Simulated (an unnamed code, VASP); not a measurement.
# Two plane-wave programs on Ga2AsP

```xyz
4
Lattice="1.9649 1.1345 6.4200 -1.9649 1.1345 6.4200 0.0000 -2.2689 6.4200" Properties=species:S:1:pos:R:3 pbc="T T T"
P     0.0000    0.0000   -0.0010
As    0.0000    0.0000    9.6323
Ga    0.0000    0.0000   12.0834
Ga    0.0000    0.0000    2.3601
```

Alike in both runs: task single point; functional PBE; k mesh 8 × 8 × 8; no spin polarisation.

|  | VASP | unnamed code |
| --- | --- | --- |
| version | VASP 6.6.1 | unnamed code |
| potentials or method | VASP PAW PBE potentials, release 64 (P, As, Ga_d) | plane waves, PAW |
| plane-wave cutoff (eV) | 520 | 420 |
| occupations | gaussian, width 0.01 eV | fixed |
| valence electrons in the cell | 36 | 46 |

|  | VASP | unnamed code | unnamed code less VASP |
| --- | --- | --- | --- |
| gap on the k mesh at the Fermi level (eV) | 0.99 | 1.00 | +0.004 |

The two sets of potentials don't hold the same shells in valence.

A k mesh can miss the band edges.

Time and hardware:

- unnamed code: 212 s of wall time on 4 threads of an Arm Neoverse N1, started by `dft run input.yaml --threads 4 --pin off --max-ram 3686MiB --backend cpu --events-out ev --progress --plain --runs-dir out`.

Each time is that of a single run on a host shared with other jobs, which can slow it. A run may also have computed things that aren't shown. The unnamed code was a development build.
